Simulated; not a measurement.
Input

```yaml
crystal:
  lattice:
    - [2.721838936, 0.0, 0.0]
    - [0.0, 2.721838936, 0.0]
    - [0.0, 0.0, 2.721838936]
  atoms:
    - { symbol: Al, position: [0.0, 0.0, 0.0] }
hamiltonian:
  xc: pbe
  pseudopotentials:
    kind: paw
    paw:
      Al: "pseudopotentials/Al.paw"
basis:
  ecutwfc: 420
  fft_grid_basis: typed
kpoints:
  mp_grid: { grid: [19, 19, 19], shift: [0, 0, 0] }
magnetization:
  spin_polarized: false
scf:
  occupations: { method: fermi_dirac, width: 0.1 }
```

and its output:

```
Engine: dft, x86_64-unknown-linux-gnu
Pseudopotentials: kind: paw
Pseudopotential: Al, paw, valence charge 3, recommended cutoff 420 eV (normal) 
Functional definition: PBE
  parameter kappa = 0.804
  parameter beta = 0.06672455060314922
  exchange = pbe_x(kappa = kappa, mu = beta*pi^2/3)
  correlation = pbe_c(beta = beta)
Crystal: 1 atoms, lattice volume = 20.164 Å³
Basis set: ecut = 420 eV, 389 PW (Γ)
Bands: 6, of which v1, the nominal top of the filled ones, is band 2 counted from 1 (1 counted from 0)
Symmetry: 48 space group operations
Space group: Pm-3m (ITA 221), of the structure as read, at distance tolerance 2.7e-5 Å
k-points: 220 of 6859
Non-local potential: Al, projectors of the file, l = 0: 2, l = 1: 2, l = 2: 1
PAW form: soft (Blöchl's): semilocal exchange-correlation on the pseudo side does not see the compensation charge
PAW one-centre angular grid: Al, 110 points (default); XC on 64 Gauss nodes
Initial density: superposition of atomic densities (neutral atoms: chi_scale 0, normalization atom), corrected by the library's trained network
Initial wavefunctions: pseudopotential atomic-orbital guess
Functional: x = pbe(κ = 0.804, μ = 0.2195149727645171), c = pbe(β = 0.06672455060314922)
SCF iter   1: F=—  HF=-537.138118 eV  |F-HF|=—  |Δ(HF+E_count)|=         —  Δρ=1.96e-3  dr2=1.13e-3  ethr=1.77e-3  ⟨swp⟩=4.7  Hψ=11850  notcnv=0
SCF iter   2: F=—  HF=-537.137972 eV  |F-HF|=—  |Δ(HF+E_count)|=   1.46e-4  Δρ=9.29e-4  dr2=2.49e-4  ethr=3.77e-5  ⟨swp⟩=1.0  Hψ=3080  notcnv=0
SCF iter   3: F=—  HF=-537.137953 eV  |F-HF|=—  |Δ(HF+E_count)|=   1.90e-5  Δρ=4.64e-5  dr2=5.11e-7  ethr=8.31e-6  ⟨swp⟩=2.0  Hψ=1677  notcnv=0
SCF iter   4: F=—  HF=-537.137953 eV  |F-HF|=—  |Δ(HF+E_count)|=   5.17e-9  Δρ=1.35e-5  dr2=5.44e-8  ethr=1.70e-8  ⟨swp⟩=2.1  Hψ=1683  notcnv=0
iter 5 did not close the SCF: its close was put off for the readings that it lacked (scf_convergence_deferred on its scf_iter line)
SCF iter   5: F=-537.137953 eV  HF=-537.137953 eV  |F-HF|=9.56e-11  |Δ(HF+E_count)|=   2.45e-9  Δρ=2.26e-6  dr2=1.51e-9  ethr=1.81e-9  ⟨swp⟩=1.1  Hψ=1392  notcnv=0
SCF iter   6: F=-537.137953 eV  HF=-537.137953 eV  |F-HF|=1.14e-12  |Δ(HF+E_count)|=  5.50e-11  Δρ=1.58e-7  dr2=6.26e-12  ethr=5.04e-11  ⟨swp⟩=1.0  Hψ=3640  notcnv=0
SCF 1 converged in 6 iterations: F = -537.137953 eV  dr2 = 6.26e-12
SCF converged after 6 iterations
Free energy (F): -537.137953 eV
Harris-Foulkes:  -537.137953 eV  (|F-HF|=1.14e-12)
Internal energy: -537.120883 eV  (E = F + TS)
E sigma→0 (E₀):  -537.129418 eV
Entropy (-TS):   -0.017070 eV (-17.070 meV/atom)
Fermi energy:    5.581886 eV
--- Per-component energies (eV) ---
  E_band       = 5.649548
  E_kinetic    = 20.884748
  E_local      = 4.336983  (includes V_loc(G=0)·N_el)
  E_nonlocal   = 10.883461
  E_hartree    = 0.434054
  E_xc         = -38.737946
  E_vxc        = -27.616423  (∫ρ·V_xc dr)
  E_paw        = -467.375073  (= ΣΔE_a)
  E_vpaw       = -3.707330  (= ΣTr[D̂ρ^β])
  E_aug_tail   = -0.000002  (compensation charges beyond the density's cutoff)
  E_ewald      = -67.547109
  E_smearing   = -0.017070  (= −TS)
  E_closure    = 0.000000  (closes the sum)
  Σ components = -537.137953   (vs F -537.137953, Δ=0.00e0)
```

Launched by

```sh
dft run input.yaml --threads 1 --pin off --max-ram 3584MiB --backend cpu --events-out ev --progress --plain --runs-dir out
```

On 1 thread of Intel(R) Xeon(R) Platinum 8259CL CPU @ 2.50GHz (Skylake/Cascade Lake) (shared host) this took about 2 s of wall time and 2 s of CPU time.
